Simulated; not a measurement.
## ScAs: sound and stiffness along [100], [110] and [111]

Theory: DFT PBEsol, scalar-relativistic, plane waves, PAW. Settings: 420 eV plane-wave cutoff, Γ-centred 8×8×8 mesh, fixed occupations. No spin polarisation.

The cell is fixed (symmetry leaves no force on the atoms) and stands under -0.1 GPa:
```cif
data_structure
_symmetry_space_group_name_H-M 'F-43m'
_symmetry_Int_Tables_number 216
_cell_length_a 6.0410
_cell_length_b 6.0410
_cell_length_c 6.0410
_cell_angle_alpha 90.000
_cell_angle_beta 90.000
_cell_angle_gamma 90.000
_cell_volume 220.46
loop_
_atom_site_label
_atom_site_type_symbol
_atom_site_symmetry_multiplicity
_atom_site_Wyckoff_symbol
_atom_site_fract_x
_atom_site_fract_y
_atom_site_fract_z
_atom_site_occupancy
Sc1 Sc 4 a 0.00000 0.00000 0.00000 1
As1 As 4 d 0.25000 0.25000 0.75000 1
```

The cell is the ideal cubic zincblende prototype; whether it is the stable structure of this composition wasn't checked.

With ions relaxed, on the cubic axes: C11 = 63.2, C12 = 56.9, C44 = 9.2 GPa. The density is 3.612 g/cm³. Zone-centre modes weren't checked beside this run.

Question: Is the crystal stable against strain, and how anisotropic is it?

Answer: Born's conditions hold: C11 + 2C12 = 177.1, C11 − C12 = 6.3 and C44 = 9.2 GPa are all positive. B = (C11 + 2C12)/3 = 59.0 GPa. The two shear moduli are C44 and C′ = (C11 − C12)/2 = 3.2 GPa, so Zener's ratio is A = C44/C′ = 2.89: the tetragonal shear C′ is the soft one, as in many fcc and bcc metals and zincblende crystals. The Cauchy pressure C12 − C44 is 47.8 GPa; it would vanish for pair forces between atoms on inversion centres at zero pressure, and a positive value is usual with metallic or many-body binding, and where atoms off inversion centres relax under shear, which lowers C44.

Question: Give the sound speeds along the three symmetry directions.

Answer: The Christoffel equation gives ρv² for each branch:
```csv
direction,branch,ρv²,GPa,v (m/s)
[100],L,C11,63.2,4184
[100],T (×2),C44,9.2,1593
[110],L,(C11 + C12 + 2C44)/2,69.2,4378
[110],"T, u ∥ [001]",C44,9.2,1593
[110],"T, u ∥ [1-10]",(C11 − C12)/2,3.2,936
[111],L,(C11 + 2C12 + 4C44)/3,71.2,4441
[111],T (×2),(C11 − C12 + C44)/3,5.2,1196
```

In a piezoelectric crystal some branches stiffen further, which is left out.

Question: How does Young's modulus depend on direction?

Answer: Inverting gives S11 = 107.201, S12 = -50.777, S44 = 109.170 TPa⁻¹. Along a unit vector (l, m, n), 1/E = S11 − 2(S11 − S12 − S44/2)(l²m² + m²n² + n²l²), where the last bracket is 0, 1/4 and 1/3 for [100], [110] and [111]: E = 9, 18 and 26 GPa. With A > 1 the body diagonal is stiffest. For a film on (001), the biaxial modulus is C11 + C12 − 2C12²/C11 = 18 GPa and the normal strain is −2C12/C11 = -1.80 times the in-plane one.

Cost: 1 run of about 3.3 core-minutes, on Arm Neoverse N1 (shared hosts).